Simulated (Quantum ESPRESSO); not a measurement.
Runs of Quantum ESPRESSO 7.5 on CrN. It takes space group P4/nmm (No. 129, tetragonal). Conventional cell: a = 3.243 Å, b = 3.243 Å, c = 4.748 Å, α = 90.00°, β = 90.00°, γ = 90.00°. Cr (site symmetry -4m2) is surrounded by 4 N at 2.06 Å and 4 Cr at 2.29 Å. N (site symmetry 4mm) is surrounded by 4 Cr at 2.06 Å. The cell was built by a generator and needn't be a form met in nature.

```csv
spin,fixed moment (μB),moments locked,magnetic state asked for,gap on the mesh (eV),moment (μB),largest force (eV/Å)
"collinear, antiferromagnetic start",-,none,afm,none,0.22,2.17
"collinear, ferromagnetic start",-,none,fm,0.12,(a),2.39
off,-,none,nm,none,-,3.53
"collinear, ferrimagnetic start",-,none,ferri,none,0.22,2.17
"collinear, zero start",0.0,total,nm_spin,-,0.00,3.53
```

Alike in all rows: task single point; level PBE+U; potentials or basis PseudoDojo 0.5 SR PBE standard; Cr d U = 6 eV; cell as given; k mesh 3 × 3 × 2; cutoff (eV) 1279; smearing gaussian 0.05 eV; the mesh is coarse, so values aren't converged.

Question: Estimate the missing entries.

Answer: (a) 6.00.

Caveats: all runs use coarse meshes; forces of over 1 eV/Å show positions far from the minimum, so gaps and moduli don't describe the material at rest; an odd mesh through Γ misses points on the zone boundary, where band edges often lie (some runs); U without spin polarisation on a metal has little footing (some runs); the total moment is fixed, so each spin has its own Fermi level (some runs).

A gap of «none» marks a metal or a gap under the smearing width.

Time and hardware: 5 timed runs behind this (PBE+U single point; inputs of 4 atoms) took 17 to 59 s of wall time each (median 38 s), on 2 MPI ranks of Arm Neoverse V2. The hosts were shared, so the times are rough.
